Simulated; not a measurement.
Level of theory: DFT PBE, scalar-relativistic, plane waves, PAW. All cells share a 420 eV cutoff and Γ-centred k meshes spaced about 0.3 Å⁻¹ or finer (0.25 for metals, 2π included). No spin polarisation.

All energies are static (0 K, no zero-point motion).

Compare these two cells of B3As4, each relaxed at this level.

1. Space group P-3m1 (No. 164), trigonal, a = 3.407 Å, c = 10.549 Å. Around B on a site of symmetry 3m lie 1 B at 1.75 Å and 3 As at 2.09 Å; B on a site of symmetry -3m is surrounded by 6 As at 2.29 Å; As on its first site has 3 B at 2.29 Å and 1 As at 2.54 Å; around As on its second site lie 3 B at 2.09 Å and 1 As at 2.54 Å.

2. Space group P6_3/m (No. 176), hexagonal, a = 9.081 Å, c = 3.332 Å. B has 4 As at 2.05–2.08 Å; around As on a site of symmetry m lie 3 B at 2.05–2.08 Å; As on a site of symmetry -6 has 3 B at 2.08 Å.

Question: Which would you expect to be lower, and how large is the difference?

Answer: Cell 1 is lower, by 35 meV/atom. Cell 1 has space group P-3m1 (No. 164), 15.2 Å³/atom and no gap on its mesh; cell 2 has space group P6_3/m (No. 176), 17.0 Å³/atom and no gap. Counting As atoms around B (those within 1.25 times the shortest such distance or 1.15 times the sum of covalent radii, 1.27 where that leaves under three; a slash parts the counts of unlike sites), cell 1 has B 3/6 and cell 2 has B 4. Cell 1 holds B–B pairs (shortest 1.75 Å) and As–As pairs (shortest 2.54 Å); in cell 2 the shortest B–B distance is 3.33 Å and the shortest As–As distance is 3.19 Å. The denser one is the lower, and pressure would at first widen the difference. Even the lower one lies +0.30 eV/atom against the reference forms of the elements (uncorrected), so neither is stable at this level. Both come from trial cells of a structure search, whose lowest cell (P-43m, 15.5 Å³/atom) lies 83 meV/atom below the lower of the two.

In P-3m1 an odd number of electrons in the primitive cell allows no gap without spin; a larger cell or a magnetic state could open one. Cells relaxed within their symmetry can be saddle points. Some candidate types were left out of the draw beforehand, so a known form may be missing.

Timing: 3 of the runs behind this (PBE cell relaxation; inputs of 7 to 14 atoms) took 41 s to 8.2 min of wall time each, on one thread of Arm Neoverse V1. Launch command: `dft run input.yaml --threads 1 --pin off --max-ram 2560MiB --backend cpu --events-out ev --progress --plain --runs-dir out`. The hosts were shared, so the times are rough. The program was a development build.
